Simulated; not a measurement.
# Relaxing iridium (beta-Sn type)

The calculation used DFT, PBEsol, plane waves (420 eV) with PAW, scalar-relativistic. (PAW data from PBE, frozen cores regenerated.)

k-point mesh 14×14×9, Fermi-Dirac smearing 0.1 eV, no spin polarisation. Cell and atoms relax.

Starting structure:

```
Ir
1.0
    -2.38726    2.38726    1.30344
     2.38726   -2.38726    1.30344
     2.38726    2.38726   -1.30344
Ir
2
Direct
  0.00000 0.00000 0.00000
  0.75000 0.25000 0.50000
```

**Question.** What cell does the relaxation end in?

**Answer.** Cmcm with a = 2.652 Å, b = 6.449 Å, c = 3.574 Å; 15.28 Å³ per atom against 14.86 at the start (2.9 %).

The cell has left the beta-Sn structure type; it ends in Cmcm.

**Question.** How much energy does the relaxation gain?

**Answer.** 321.7 meV per atom.

Path of the relaxation (the plane waves are chosen anew near the end, which can shift the energy a little):

| step | E − E(final) (meV/atom) | V (Å³/atom) | P (GPa) | max force (eV/Å) |
| --- | --- | --- | --- | --- |
| 0 | 321.72 | 14.857 | 18.35 | 0.004 |
| 1 | 279.59 | 16.193 | -9.11 | 0.000 |
| 2 | 264.56 | 15.763 | -1.56 | 0.001 |
| 3 | 263.75 | 15.680 | 0.15 | 0.001 |
| 4 | 263.63 | 15.692 | -0.04 | 0.005 |
| 5 | 259.75 | 15.680 | 0.07 | 0.033 |
| 6 | 215.03 | 15.613 | -0.41 | 0.200 |
| 7 | 139.31 | 15.462 | -0.40 | 0.316 |
| 8 | 71.30 | 15.278 | 0.49 | 0.337 |
| 9 | 48.75 | 15.086 | 2.91 | 0.088 |
| 10 | 40.63 | 15.279 | -1.83 | 0.088 |
| 11 | 39.78 | 15.184 | 0.09 | 0.021 |
| 12 | 39.60 | 15.197 | 0.06 | 0.004 |
| 13 | 39.59 | 15.198 | -0.06 | 0.003 |
| 14 | 39.59 | 15.196 | 0.01 | 0.000 |
| 15 | 12.43 | 15.196 | 2.94 | 0.003 |
| 16 | 1.93 | 15.203 | 1.96 | 0.007 |
| 17 | 0.52 | 15.335 | -1.21 | 0.022 |
| 18 | 0.02 | 15.275 | 0.10 | 0.000 |
| 19 | 0.01 | 15.281 | 0.01 | 0.001 |
| 20 | 0.00 | 15.281 | 0.01 | 0.001 |

The k-point mesh keeps fewer symmetry operations than the starting structure has, so the cell can leave it.

Timing: the PBEsol relaxation behind this (2 atoms in its input) took 2 min (wall time) on 2 threads (processor not recorded). The program was a development build.
